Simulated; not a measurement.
**Forms of Be2S: one energy to predict**

All numbers below come from DFT PBE, scalar-relativistic, plane waves, PAW. All cells share a 420 eV cutoff and Γ-centred k meshes spaced at most about 0.3 Å⁻¹ (about 0.25 or finer for metals, 2π included). No spin polarisation.

Temperature and zero-point effects are left out. Rows are sorted by volume; energies count from the lowest form computed. Coordination counts S atoms around Be (those within 1.25 times the shortest such distance or 1.15 times the sum of covalent radii; the shortest distance is added where it is long for a bond; a slash parts the counts of unlike sites). The table shows 7 of 9 forms computed.

```
row    form    source  atoms       coordination  V (Å³/atom)  gap on mesh (eV)  ΔE (meV/atom)
  1  P4/nmm  invented      6  Be 4/4 from 2.8 Å         12.7                 0            406
  2   P-4m2  invented      3               Be 2         13.1                 0            301
  3      Pc  invented      6             Be 1/3         13.4                 0            255
  4   P-6m2  invented      3               Be 3         13.6                 0            347
  5    Pnma  invented     12               Be 2         15.1                 0              0
  6    C2/m  invented      6  Be 2 from 2.4 Å/3         15.1                 0            203
  7    P4bm  invented      6               Be 2         19.3              1.72              ?
```

The cell of row 7:

```yaml
crystal:
  lattice:
    - [4.54536, 0.00000, 0.00000]
    - [0.00000, 4.54536, 0.00000]
    - [0.00000, 0.00000, 5.61062]
  atoms:
    - { symbol: Be, position: [0.68972, 0.18972, 0.71748] }
    - { symbol: Be, position: [0.31028, 0.81028, 0.71748] }
    - { symbol: Be, position: [0.81028, 0.68972, 0.71748] }
    - { symbol: Be, position: [0.18972, 0.31028, 0.71748] }
    - { symbol: S, position: [0.00000, 0.00000, 0.93825] }
    - { symbol: S, position: [0.50000, 0.50000, 0.93825] }
```

Problem. Estimate the missing energy, and say where the row ranks.

Solution. 0.31 eV/atom, which puts it above row 2 and below row 4. Counting S atoms around Be, row 7 and the lowest form (row 5) both have Be 2.

An observed structure of this formula, if there is one, may be missing.

Weakly bound directions are ill-defined at this level, which has no dispersion term (Pnma, C2/m, P-4m2, P4bm, P4/nmm), and this can change margins and order among such cells. Kohn–Sham gaps at this level usually fall short of measured ones. Cells relaxed within their symmetry can be saddle points. Some candidate types were left out of the draw beforehand, so a known form may be missing.
